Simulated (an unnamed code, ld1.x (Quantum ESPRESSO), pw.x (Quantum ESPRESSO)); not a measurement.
**Equation-of-state test of one TM potential (boron)**

```
Element                 : boron (B)
Generator               : ld1.x (Quantum ESPRESSO) 7.5
Type                    : norm-conserving Troullier–Martins (Kleinman–Bylander form)
Functional              : PBEsol
Relativity              : scalar-relativistic
Frozen core             : [He]
Valence charge          : 3
Reference configuration : 2s1.75 2p1.25
Partial waves           : 2s (bound): rc 1.15 bohr; 2p (bound): rc 3.80 bohr; 3d channel at 0.5 Ry: rc 2.85 bohr
Local potential         : the d channel
Core correction         : Bessel-smoothed model core inside 0.80 bohr
```

Crystal test: fcc B in pw.x 7.5, no spin, 18³ k-points, Fermi–Dirac smearing 0.01 Ry, cutoffs 70/280 Ry. The reference is all-electron LAPW (unnamed code) with the same functional, mesh and smearing; V0 and B0 come from Birch–Murnaghan fits to the pressures at five volumes. Errors are pseudo minus all-electron; Δ is the rms difference of the E(V) curves that follow from these fits, minima aligned, over ±6 % about the mean V0. Mesh and smearing are coarse, so the numbers serve the comparison and aren't converged zero-temperature values; the lattice is a test structure that the element need not adopt.

All-electron: a0 = 2.856 Å (V0 = 5.83 Å³/atom), B0 = 278.7 GPa.

Q: How far does the potential miss the all-electron equation of state?

A: converged, but broken (pressure over 100 GPa off). The pressure does not cross zero within the volumes sampled, so no fit is given. The largest radius (3.80 bohr) exceeds half the bond length (1.91 bohr), so the spheres overlap, which is one possible source of error among others. The pseudo pressure rises with volume over the whole range, a mechanical instability. Atomic configuration tests: 1 of 7 tests not solved or not reliable. A pressure error of this size marks a broken potential; the numbers have no physical meaning.

```
V (Å³/atom)  P all-electron (GPa)  P pseudo (GPa)
      5.544                 15.12         -114.02
      5.690                  6.84         -110.05
      5.836                 -0.51         -106.30
      5.982                 -7.04         -102.76
      6.128                -12.83          -99.43
```

Q: At the middle volume, how do free energy and pressure move when the wave cutoff is lowered (ecutrho kept at four times it)?

A:

| cutoff (Ry) | shift of F (meV/atom) | shift of P (GPa) |
| --- | --- | --- |
| 32 | +19.4 | +0.34 |
| 42 | +16.0 | -0.13 |
| 56 | +5.8 | -0.53 |

The run at the middle volume (195 k-points, 5 iterations) took about 7.2 s on one core of a shared host (Neoverse-V1, 32 threads, 247 GiB, load 20).
